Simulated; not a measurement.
Computed with DFT PBE, scalar-relativistic, plane waves, PAW. All cells share a 420 eV cutoff and Γ-centred k meshes spaced about 0.3 Å⁻¹ or finer (0.25 for metals, 2π included). No spin polarisation in the final relaxations.

These are static total energies at zero pressure. All come from trial cells, and lower structures may exist.

Problem. Order these relaxed structures of GaAs3 by energy, lowest first, with the energy over the lowest of them.
A. Space group Im-3m (No. 229), cubic, a = 5.426 Å. Ga has 6 As at 2.71 Å; As has 2 Ga at 2.71 Å and 4 As at 2.71 Å.
B. Space group P3m1 (No. 156), trigonal, a = 3.968 Å, c = 13.455 Å. Around Ga on its first site lie 4 As at 2.47–2.53 Å; around Ga on its second site lie 4 As at 2.44–2.54 Å; As on its first site has 4 Ga at 2.44–2.53 Å; As on its second site has 1 Ga at 2.54 Å and 3 As at 2.58 Å; 4 more sites not described.
C. Space group R3m (No. 160), trigonal, a = 3.933 Å, c = 21.269 Å. Ga is surrounded by 4 As at 2.45–2.58 Å; As on its first site is surrounded by 1 Ga at 2.58 Å and 3 As at 2.58 Å; As on its second site has 3 Ga at 2.45 Å; around As on its third site lie 3 As at 2.58 Å.
D. Space group P3m1 (No. 156), trigonal, a = 3.966 Å, c = 6.789 Å. Around Ga lie 4 As at 2.46–2.54 Å; around As on its first site lie 1 Ga at 2.54 Å and 3 As at 2.58 Å; As on its second site is surrounded by 3 Ga at 2.46 Å; As on its third site is surrounded by 3 As at 2.58 Å.

Solution. B (0 meV/atom), D (26 meV/atom), C (45 meV/atom), A (123 meV/atom). Forms: B P3m1; D P3m1; C R3m; A Im-3m. Counting As atoms around Ga (those within 1.25 times the shortest such distance or 1.15 times the sum of covalent radii): B has Ga 4; D has Ga 4; C has Ga 4; A has Ga 6. B holds As–As nets (shortest 2.58 Å); D holds As–As nets (shortest 2.58 Å); C holds As–As nets (shortest 2.58 Å) (bonds between like non-metal atoms; other contacts aren't counted).

No dispersion correction is applied, so the spacing and binding between layers, chains or molecules are poorly described (P3m1 at 22.9 Å³/atom, P3m1 at 23.1 Å³/atom, R3m), and this can change margins and order among such cells. Cells relaxed within their symmetry can be saddle points. Some structure types and database cells were kept out of the candidates from the start, so a known form may be missing.

Run times: 8 of the runs behind this (PBE cell relaxation; inputs of 4 to 8 atoms) took 9 s to 9.6 min of wall time each (median 79 s), on one thread of Arm Neoverse V2. Launch command: `dft run input.yaml --threads 1 --pin off --max-ram 2560MiB --backend cpu --events-out ev --progress --plain --runs-dir out`. The hosts were shared, and the program was a development build.
